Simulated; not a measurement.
The calculation used DFT PBE, scalar-relativistic, plane waves, PAW, and for the lanthanide a 4f-in-core norm-conserving potential. All cells share a 630 eV cutoff and Γ-centred k meshes spaced at most about 0.3 Å⁻¹ (about 0.25 or finer for metals, 2π included). No spin polarisation in the final relaxations.

All energies are static (0 K, no zero-point motion).

Two relaxed structures of Dy2Be3O:

A.

```
CELL_PARAMETERS angstrom
4.50323 0.00000 0.00000
-2.25162 3.89992 0.00000
0.00000 0.00000 5.17284
ATOMIC_POSITIONS crystal
Dy 0.33333 0.66667 0.00000
Dy 0.66667 0.33333 0.00000
Be 0.56575 0.00000 0.50000
Be 0.00000 0.56575 0.50000
Be 0.43425 0.43425 0.50000
O 0.00000 0.00000 0.00000
```

B.

```
CELL_PARAMETERS angstrom
4.54397 0.00000 0.00000
-2.27199 3.93520 0.00000
0.00000 0.00000 5.18625
ATOMIC_POSITIONS crystal
Dy 0.66667 0.33333 0.00000
Dy 0.33333 0.66667 0.00000
Be 0.50000 0.00000 0.50000
Be 0.50000 0.50000 0.50000
Be 0.00000 0.50000 0.50000
O 0.00000 0.00000 0.00000
```

Problem. Which form is favoured at zero pressure, and by what margin per atom?

Solution. They are level within the accuracy (3 meV/atom apart, with A the lower in these runs). A has space group P-62m (No. 189), 15.1 Å³/atom and no gap on its mesh; B has space group P6/mmm (No. 191), 15.5 Å³/atom and no gap. Even the lower one lies +0.35 eV/atom against the reference forms of the elements (uncorrected), so neither is stable at this level. In A, Dy is surrounded by 3 O at 2.60 Å, 3 Dy at 2.60 Å and 6 Be at 2.91 Å; Be is surrounded by 4 Be at 2.31 Å and 4 Dy at 2.91 Å; around O lie 6 Dy at 2.60 Å. In B, Dy has 3 Dy at 2.62 Å, 3 O at 2.62 Å and 6 Be at 2.91 Å; Be has 4 Be at 2.27 Å and 4 Dy at 2.91 Å; around O lie 6 Dy at 2.62 Å. Both come from invented guesses. A third cell relaxed alike, in R-3m, lies 0.99 eV/atom below the lower of the two.

For metals, differences of a few meV/atom aren't resolved. Cells relaxed within their symmetry can be saddle points.

The lanthanide is trivalent by construction, without f bands, f moments or other valences.

Time and hardware: 3 of the runs behind this (PBE cell relaxation; inputs of 6 atoms) took 1.8 to 5.8 min of wall time each, on one thread of Arm Neoverse V1. Launch command: `dft run input.yaml --threads 1 --pin off --max-ram 2560MiB --backend cpu --events-out ev --progress --plain --runs-dir out`. The hosts were shared with other jobs. The program was a development build.
